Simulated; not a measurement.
Computed with DFT PBE, scalar-relativistic, plane waves, PAW. All cells share a 420 eV cutoff and Γ-centred k meshes spaced about 0.3 Å⁻¹ or finer (0.25 for metals, 2π included). No spin polarisation.

Temperature and zero-point effects are left out.

Two forms of W2Br3F2 were relaxed alike.

1.

```yaml
crystal:
  lattice:
    - [6.39805, -1.87033, 0.00000]
    - [6.39805, 1.87033, 0.00000]
    - [-1.40113, 0.00000, 6.48666]
  atoms:
    - { symbol: W, position: [0.92207, 0.92207, 0.55612] }
    - { symbol: W, position: [0.07793, 0.07793, 0.44388] }
    - { symbol: Br, position: [0.67999, 0.67999, 0.70681] }
    - { symbol: Br, position: [0.00000, 0.00000, 0.00000] }
    - { symbol: Br, position: [0.32001, 0.32001, 0.29319] }
    - { symbol: F, position: [0.42585, 0.42585, 0.69066] }
    - { symbol: F, position: [0.57415, 0.57415, 0.30934] }
```

2.

```yaml
crystal:
  lattice:
    - [4.02413, 0.00000, 0.00000]
    - [0.00000, 13.71523, 0.00000]
    - [0.00000, 0.00000, 8.32133]
  atoms:
    - { symbol: W, position: [0.50000, 0.41860, 0.06760] }
    - { symbol: W, position: [0.00000, 0.08140, 0.93240] }
    - { symbol: W, position: [0.50000, 0.58140, 0.06760] }
    - { symbol: W, position: [0.00000, 0.91860, 0.93240] }
    - { symbol: Br, position: [0.50000, 0.50000, 0.35431] }
    - { symbol: Br, position: [0.00000, 0.00000, 0.64569] }
    - { symbol: Br, position: [0.50000, 0.65052, 0.79512] }
    - { symbol: Br, position: [0.00000, 0.15052, 0.20488] }
    - { symbol: Br, position: [0.50000, 0.34948, 0.79512] }
    - { symbol: Br, position: [0.00000, 0.84948, 0.20488] }
    - { symbol: F, position: [0.00000, 0.39470, 0.08604] }
    - { symbol: F, position: [0.50000, 0.10530, 0.91396] }
    - { symbol: F, position: [0.00000, 0.60530, 0.08604] }
    - { symbol: F, position: [0.50000, 0.89470, 0.91396] }
```

Task: Which would you expect to be lower, and how large is the difference?

Result: Cell 2 is lower, by 167 meV/atom. Cell 1 has space group C2/m (No. 12), 22.2 Å³/atom and no gap on its mesh; cell 2 has space group Pmmn (No. 59), 32.8 Å³/atom and no gap. Counting Br or F atoms around W (for each partner element, those within 1.25 times its shortest distance or 1.15 times the sum of covalent radii, where it is the nearest in units of that sum or under 1.3), cell 1 has W 5 and cell 2 has W 4. In cell 1, W has 2 F at 2.07 Å, 1 W at 2.27 Å, 2 Br at 2.70 Å and 1 Br at 2.90 Å; around Br on a site of symmetry m lie 1 F at 2.70 Å and 2 W at 2.70 Å; F is surrounded by 2 W at 2.07 Å and 3 Br at 2.70–2.79 Å; 1 more site not described. In cell 2, W is surrounded by 2 F at 2.04 Å, 1 W at 2.23 Å, 1 Br at 2.46 Å and 1 Br at 2.63 Å; Br on a site of symmetry mm2 has 2 W at 2.63 Å; F has 2 W at 2.04 Å; 1 more site not described. Both come from trial cells of a structure search.

No dispersion correction is applied, so the spacing and binding between layers, chains or molecules are poorly described (Pmmn), and this can change margins and order among such cells. These runs have no spin–orbit coupling, which can matter for W. In C2/m an odd number of electrons in the primitive cell allows no gap without spin; a larger cell or a magnetic state could open one. A magnetic state wasn't ruled out in cells without spin, among them Pmmn. Cells relaxed within their symmetry can be saddle points.

Time and hardware: of two of the runs behind this (PBE cell relaxation; inputs of 7 to 14 atoms), the shorter took 3 min of wall time and the longer 5.6 min, on 1 to 4 threads of Arm Neoverse V2. Launch command of the longer: `dft run input.yaml --threads 4 --pin off --max-ram 10240MiB --backend cpu --events-out ev --progress --plain --runs-dir out`. The hosts were shared, so the times are rough. The program was a development build.
